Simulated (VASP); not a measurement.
# CdTe: GW band gap, scheme by scheme

CdTe, F-43m (no. 216), 2 atoms in the cell. PBE, GW; PAW potentials Te_GW, Cd_GW (PBE set).

| GW scheme | Iterations | Frequency points | Quasiparticle gap on the mesh (eV) | Gap of the starting point on the mesh (eV) | Quasiparticle gap at the zone centre (eV) | Starting gap at the zone centre (eV) | Correction of the gap between the band edges on the mesh (eV) |
|---|---|---|---|---|---|---|---|
| evGW0 low-scaling | 4 | 12 | 1.71 | 0.85 | 1.71 | 0.85 | 0.86 |
| evGW0 | 4 | 96 | 1.73 | 0.85 | 1.73 | 0.85 | 0.88 |
| QSGW0 | 4 | 96 | 1.79 | 0.85 | 1.79 | 0.85 | 0.94 |
| COHSEX | 6 | 1 | 2.58 | 0.85 | 2.58 | 0.85 | 1.73 |

Limits: spin-orbit coupling is left out, which can change the gap by several tenths of an eV or more with Te; the gaps are those between levels on the mesh, so a band edge that lies off it isn't seen; row 4: static COHSEX leaves out the dynamics of the screening and gives gaps that are too wide.

## Input of the first row

INCAR.step1:
```
ALGO     = Normal         # electronic algorithm
EDIFF    = 1E-8           # SCF threshold, eV
ENCUT    = 300            # plane-wave cutoff, eV
GGA      = PE             # functional
ISMEAR   = 0              # smearing method
KPAR     = 4            
LASPH    = True           # aspherical terms in the spheres
LCHARG   = False          # write CHGCAR
LREAL    = False          # projectors in reciprocal space
LWAVE    = True           # write WAVECAR
NELM     = 150            # most SCF steps
PREC     = Accurate       # precision mode
SIGMA    = 0.05           # smearing width, eV
```

INCAR.step2, as INCAR.step1 but for:
```
- ALGO = Normal
- NELM = 150
+ ALGO = Exact
+ ISTART = 1
+ LOPTICS = True
+ NBANDS = 228
+ NELM = 1
```

INCAR.step3:
```
ALGO     = EVGW0R         # electronic algorithm
ENCUT    = 300            # plane-wave cutoff, eV
ENCUTGW  = 130            # cutoff of the response function
GGA      = PE             # functional
ISMEAR   = 0              # smearing method
ISTART   = 1            
LASPH    = True           # aspherical terms in the spheres
LCHARG   = False          # write CHGCAR
LFOCKSTD = True         
LREAL    = False          # projectors in reciprocal space
LWAVE    = False          # write WAVECAR
MAXMEM   = 1800         
NBANDS   = 228            # bands
NBANDSGW = 19           
NELMGW   = 4            
NOMEGA   = 12             # frequency points
PREC     = Accurate       # precision mode
PRECFOCK = Fast         
SIGMA    = 0.05           # smearing width, eV
```

KPOINTS:
```
k-points
0
Gamma
  4 4 4
```

POSCAR:
```
CdTe
1.0
    0.0000000000      3.2050000000      3.2050000000
    3.2050000000      0.0000000000      3.2050000000
    3.2050000000      3.2050000000      0.0000000000
Te Cd
1 1
Direct
    0.7500000000      0.7500000000      0.7500000000
    0.0000000000      0.0000000000      0.0000000000
```

Commands (each step's output is kept before the next begins):
```
cat potpaw_PBE.64/Te_GW/POTCAR potpaw_PBE.64/Cd_GW/POTCAR > POTCAR
cp INCAR.step1 INCAR
mpirun -np 4 vasp_std > vasp.out
cp INCAR.step2 INCAR
mpirun -np 4 vasp_std > vasp.out
cp INCAR.step3 INCAR
mpirun -np 4 vasp_std > vasp.out
```

Changes of the last row against the first:
```
(step 3)
- ALGO = EVGW0R
- NOMEGA = 12
- NELMGW = 4
- MAXMEM = 1800
- LFOCKSTD = True
+ ALGO = QPGW
+ NOMEGA = 1
+ NELMGW = 6
+ LOPTICS = True
+ LPEAD = True
+ KPAR = 4
```

VASP 6.6.1 took 2500 s on 4 cores (Intel Xeon Platinum 8375C @ 2.90GHz (Ice Lake)), a shared host.
